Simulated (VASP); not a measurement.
The system is Ti2C.

```xyz
6
Lattice="4.8500 0.0000 0.0000 0.0000 5.3000 0.0000 0.0000 0.0000 3.0600" Properties=species:S:1:pos:R:3 pbc="T T T"
Ti    1.2125    4.4520    1.5300
Ti    3.6375    0.8480    1.5300
Ti    3.6375    3.4980    0.0000
Ti    1.2125    1.8020    0.0000
C     0.0000    0.0000    0.0000
C     2.4250    2.6500    1.5300
```

The cell was built by a generator and needn't be a form met in nature.

- Program: VASP 6.6.1
- Task: relaxation of cell and atoms
- Functional: PBE
- Potentials or basis: VASP PAW PBE potentials, release 64 (Ti_sv, C)
- Cutoff: 520 eV
- k mesh: 4 × 3 × 6
- Occupations: gaussian, width 0.15 eV
- Spin: no spin polarisation

At the start: pressure -1.4 GPa; volume 13.11 Å³/atom.

Q: Where does the relaxation end?

A: Over 21 steps the energy falls by 51.9 meV/atom and the volume is 13.23 Å³/atom (+0.9 %); space group P4_2/mnm (No. 136, to 0.05 Å).

Step by step:
```tsv
step	energy change (eV)	largest force (eV/Å)	pressure (GPa)	volume (Å³)
1	0.0000	0.4389	-1.36	78.66
2	-0.1118	0.2671	2.13	77.36
3	-0.1191	0.2250	3.09	76.97
4	-0.1391	0.2870	-1.98	79.45
5	-0.1441	0.2973	-1.18	78.72
6	-0.1440	0.2966	-0.57	78.57
7	-0.1622	0.2394	-0.49	78.77
8	-0.1841	0.3642	-0.40	79.20
9	-0.2032	0.2870	-0.23	79.11
10	-0.2459	0.1581	0.67	78.83
11	-0.2483	0.5981	2.47	78.27
12	-0.2626	0.2874	1.51	78.57
13	-0.2742	0.3010	0.64	78.98
14	-0.2871	0.3272	-1.62	79.98
15	-0.3007	0.2051	-1.17	79.87
16	-0.3063	0.1224	-0.95	79.79
17	-0.3082	0.0578	-0.45	79.64
18	-0.3090	0.0506	-0.63	79.70
19	-0.3092	0.0537	-0.63	79.68
20	-0.3092	0.0382	-0.65	79.69
21	-0.3113	0.0236	-0.06	79.39
```

Final structure:
```cif
data_structure
_symmetry_space_group_name_H-M 'P 1'
_symmetry_Int_Tables_number 1
_cell_length_a 5.0227
_cell_length_b 5.0346
_cell_length_c 3.1397
_cell_angle_alpha 90.000
_cell_angle_beta 90.000
_cell_angle_gamma 90.000
_cell_volume 79.39
loop_
_atom_site_label
_atom_site_type_symbol
_atom_site_fract_x
_atom_site_fract_y
_atom_site_fract_z
_atom_site_occupancy
Ti1 Ti 0.19978 0.79751 0.50000 1
Ti2 Ti 0.80022 0.20249 0.50000 1
Ti3 Ti 0.69978 0.70249 0.00000 1
Ti4 Ti 0.30022 0.29751 0.00000 1
C1 C 0.00000 0.00000 0.00000 1
C2 C 0.50000 0.50000 0.50000 1
```

Caveat: the k mesh is coarse (spacing up to 0.40 Å⁻¹), so the values aren't converged.

Time and hardware: the PBE cell relaxation behind this (6 atoms in its input) needed 3.8 min (wall time) on 2 MPI ranks of AMD EPYC 9R45 (Zen 5). Launch command: `mpirun -np 2 vasp_std > vasp.out`. The host was shared, so the time is rough.
